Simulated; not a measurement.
Charge transition levels of Ge started on an Al site next to H started in the widest void in wurtzite AlN

Supercell of 97 atoms (a = 9.341 Å, b = 10.787 Å, c = 9.967 Å, α = 90.00°, β = 90.00°, γ = 90.00°), the single k point (¼, ¼, ¼) without its symmetry partners, the program with PAW and plane waves, without spin–orbit coupling. Each charge state was relaxed with PBEsol; other functionals are single points on PBEsol atoms; where several starts ran, each row takes the lowest. The valence top and gap of the host come from its small cell on a dense mesh, with the band extrema sought between the mesh points, lined up by the mean potential. Energies hold the monopole and alignment terms (assumed dielectric constant 8.5) and put the Fermi level at the host's valence top.

PBEsol (host gap 4.09 eV):

```csv
charge,energy less that of q = +1 (eV),moment (μB),nearest atoms to the placed atom or the middle of the vacant sites (Å)
+1,0.000,1.0,"N 1.87, N 1.88, N 1.88, N 1.88"
0,1.220,0 (no spin),"N 1.87, N 1.88, N 1.88, N 1.88"
```

Where do the PBEsol transition levels lie? A level (q/q′) is [E(q′) − E(q)]/(q − q′).

Among the charges computed, from the valence top: (+1/0) at 1.22 eV.

HSE06 (host gap 5.54 eV):

```csv
charge,energy less that of q = +1 (eV),moment (μB),nearest atoms to the placed atom or the middle of the vacant sites (Å)
+1,0.000,1.0,"N 1.87, N 1.88, N 1.88, N 1.88"
0,1.872,0 (no spin),"N 1.87, N 1.88, N 1.88, N 1.88"
```

Where do the HSE06 transition levels lie? A level (q/q′) is [E(q′) − E(q)]/(q − q′).

Among the charges computed, from the valence top: (+1/0) at 1.87 eV.

By HSE06 the formation energies against the elements at the valence top are 3.19 eV (q = +1), 5.07 eV (q = 0). Which of these states is stable with the Fermi level 1.39 eV above the valence top?

E(q) + q·E_F gives 4.58 eV (q = +1), 5.07 eV (q = 0), so q = +1 (charges beyond the list could lie lower).

Each state relaxed from few starts and may have missed a lower structure; the structure can change with the charge, also beyond the atoms listed.

The single transition level lies in the lower half of the gap with both functionals, far from the conduction-band edge where a simple donor would have its level. Germanium brings one electron more than the aluminium it replaces, and interstitial hydrogen can take that electron up as hydride. The neutral state is therefore probably Ge⁺ beside H⁻, and the +1 state Ge⁺ beside a hydrogen atom with an unpaired electron. The nearly unchanged Ge–N distances fit this picture, since an electron added to germanium should lengthen them, and no hydrogen is close enough for a Ge–H bond. The higher level in HSE06 may largely reflect a lower N 2p valence top. Between the two computed charges, the neutral one is favoured above the level, which suggests that hydrogen can compensate the germanium donor. Isolated hydrogen in nitrides typically passes directly from proton to hydride, so the paramagnetic +1 state may give way to a doubly positive pair of Ge⁺ and H⁺ and never be the ground state.

Wall time of the runs, where recorded: PBEsol single point (4 runs), 0.7 to 31 s each on 7 to 8 threads, plus one NVIDIA GB300 GPU for one of the runs; PBEsol relaxation (2 runs, 97 atoms), 11 to 34 s each on one NVIDIA GB300 or H100 GPU, with 2 to 8 threads; HSE06 single point (7 runs), 2.8 s to 5.6 min each on 2 to 8 threads, plus one NVIDIA GB300 or H100 GPU for 4 of the runs. They ran on 2 to 8 threads of AMD EPYC 7R13 or Arm Neoverse V2 (where recorded), plus one NVIDIA GB300 or H100 GPU for 7 of the runs. Each time covers all that its run computed. Some machines were shared, so the times are rough. The program was a development build.
